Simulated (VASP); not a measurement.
Here is a VASP 6.6.1 calculation.

File INCAR:

```
SYSTEM = Ga3Sb
  ALGO = Fast
  EDIFF = 1E-4
  EDIFFG = -0.08
  ENCUT = 520
  GGA = PE
  IBRION = 2
  ISIF = 3
  ISMEAR = 0
  LASPH = .TRUE.
  LCHARG = .FALSE.
  LREAL = .FALSE.
  LWAVE = .FALSE.
  NELM = 60
  NSW = 24
  PREC = Normal
  SIGMA = 0.15
```

KPOINTS

```
k-points
0
G
  6 6 6
  0 0 0
```

Contents of POSCAR:

```
Ga3Sb
1.0
   -2.2629839400      2.2629839400      4.7591748500
    2.2629839400     -2.2629839400      4.7591748500
    2.2629839400      2.2629839400     -4.7591748500
Ga Sb
3 1
Direct
    0.3086386100      0.3086386100      0.0000000000
    0.6913613900      0.6913613900      0.0000000000
    0.0000000000      0.0000000000      0.0000000000
    0.5000000000      0.5000000000      0.0000000000
```

Potentials or basis: VASP PAW PBE potentials, release 64 (Ga_d, Sb).

Launch:

```sh
$ cat potpaw_PBE.64/Ga_d/POTCAR potpaw_PBE.64/Sb/POTCAR > POTCAR
$ mpirun -np 1 vasp_std > vasp.out
```

Q: What does it give for the band gap on the k mesh?

A: None (metal or under the smearing width).

Q: Estimate the relaxed volume.

A: 22.89 Å³/atom.

Q: What does it give for the space group after relaxing (to 0.05 Å)?

A: I4/mmm (No. 139).

Q: Predict the relaxed cell.

A: a = 6.372 Å, b = 6.372 Å, c = 6.372 Å, α = 143.37°, β = 143.37°, γ = 52.78°.

The path:
| step | energy change (eV) | largest force (eV/Å) | pressure (GPa) | volume (Å³) |
| --- | --- | --- | --- | --- |
| 1 | 0.0000 | 25.9539 | 48.51 | 97.49 |
| 2 | 642.4879 | 45.8280 | 32.23 | 197.65 |
| 3 | 802.5693 | 31.7875 | 56.71 | 182.88 |
| 4 | 41.8249 | 1.1356 | 12.52 | 124.40 |
| 5 | -8.7455 | 0.2458 | -6.32 | 127.24 |
| 6 | -12.0415 | 0.3350 | -6.69 | 126.46 |
| 7 | -12.0874 | 0.2855 | -6.64 | 125.43 |
| 8 | -12.8173 | 0.4577 | -4.79 | 106.33 |
| 9 | -13.1013 | 0.5754 | -1.36 | 93.68 |
| 10 | -13.1140 | 0.6180 | 0.70 | 89.00 |
| 11 | -13.1172 | 0.6817 | 0.06 | 89.99 |
| 12 | -13.1585 | 0.4545 | 0.12 | 89.52 |
| 13 | -13.1805 | 0.3441 | 0.54 | 89.01 |
| 14 | -13.1837 | 0.3256 | 1.16 | 88.78 |
| 15 | -13.2227 | 0.2858 | 0.82 | 90.01 |
| 16 | -13.2689 | 0.1099 | -0.96 | 93.75 |
| 17 | -13.2693 | 0.2215 | -0.49 | 93.33 |
| 18 | -13.2692 | 0.0954 | -1.80 | 93.62 |
| 19 | -13.2693 | 0.2176 | -0.97 | 93.46 |
| 20 | -13.2825 | 0.0241 | -0.39 | 92.46 |
| 21 | -13.2825 | 0.0262 | -0.43 | 92.46 |
| 22 | -13.2864 | 0.0763 | -0.08 | 91.57 |

Caveat: the relaxation stopped at a loose force limit of 0.08 eV/Å, so its end isn't a converged minimum. The run has no spin-orbit coupling, so splittings on Sb are missing.

Run time: the PBE cell relaxation behind this (4 atoms in its input) needed 10 min on one MPI rank of Intel Xeon 6975P-C (Granite Rapids). The host was shared with other jobs.
